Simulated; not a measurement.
Rb₂S in the antifluorite structure, relaxed with r2SCAN in a PAW code. Space group Fm-3m (No. 225), cubic; conventional cell a = 7.769 Å, 39.08 Å³ an atom. S has 8 Rb at 3.36 Å; Rb has 4 S at 3.36 Å.

The axes x, y and z are those of this cell:
```
S Rb
1.0
     0.00000    3.88448    3.88448
     3.88448    0.00000    3.88448
     3.88448    3.88448    0.00000
S Rb
1 2
Direct
  0.00000 0.00000 0.00000
  0.25000 0.25000 0.25000
  0.75000 0.75000 0.75000
```

Unstrained: With PBE the valence top lies at X and the conduction bottom at Γ, 2.015 eV higher; the smallest vertical gap, at Γ, is 2.387 eV. With r2SCAN the valence top lies at X and the conduction bottom at Γ, 2.361 eV higher; the smallest vertical gap, at Γ, is 2.732 eV. HSE06 gives an indirect gap of 2.917 eV, from X to Γ; the least direct gap is 3.295 eV at Γ. Meshes: PBE 6×6×6, r2SCAN 6×6×6, HSE06 4×4×4. Strains are changes of length per length, and xy shears are angles. After each strain the atoms were relaxed again with r2SCAN within the symmetry that the strain leaves, so tilts or polar shifts that break it weren't tested; points keep the names that they have in the unstrained zone. No spin polarisation and no zero-point or thermal motion.

Question: Estimate what biaxial -2.45 % in x and y, z held does to the gap.

Answer: PBE: the gap goes from 2.015 to 2.110 eV (+0.095 eV). r2SCAN: the gap goes from 2.361 to 2.454 eV (+0.093 eV). HSE06: the gap goes from 2.917 to 3.025 eV (+0.108 eV). The r2SCAN energy rises by 6.5 meV an atom.

Question: Estimate what isotropic +3.5 % on every length does to the gap.

Answer: PBE: the gap goes from 2.015 to 1.798 eV (-0.217 eV). r2SCAN: the gap goes from 2.361 to 2.150 eV (-0.211 eV). HSE06: the gap goes from 2.917 to 2.669 eV (-0.248 eV). The r2SCAN energy rises by 20.7 meV an atom.

Question: Estimate what xy shear, engineering strain (angle) +2.68 % does to the gap.

Answer: PBE: the gap goes from 2.015 to 2.004 eV (-0.011 eV). r2SCAN: the gap goes from 2.361 to 2.349 eV (-0.012 eV). HSE06: the gap goes from 2.917 to 2.906 eV (-0.011 eV). The r2SCAN energy rises by 0.6 meV an atom.

The meshes of the hybrids are coarse, so their gaps aren't converged to the digits shown.

Time and hardware: 15 timed runs behind this (inputs of 3 atoms) needed 2 to 62 s of wall time each (median 5.7 s), on 2 to 4 threads of Arm Neoverse N1 or Intel Xeon Platinum 8375C (Ice Lake). Of these: PBE single point (3 runs), 2 to 3.3 s each on 4 threads; PBE band structure, 2.6 s on 2 threads; r2SCAN single point (4 runs), 4 to 7.5 s each on 2 to 4 threads; PBE relaxation, 5.7 s on 2 threads; r2SCAN relaxation, 14 s on 2 threads; HSE06 single point (4 runs), 46 to 62 s each on 2 to 4 threads. The times give a sense of scale, and aren't a controlled comparison. The hosts were shared, and the program was a development build.
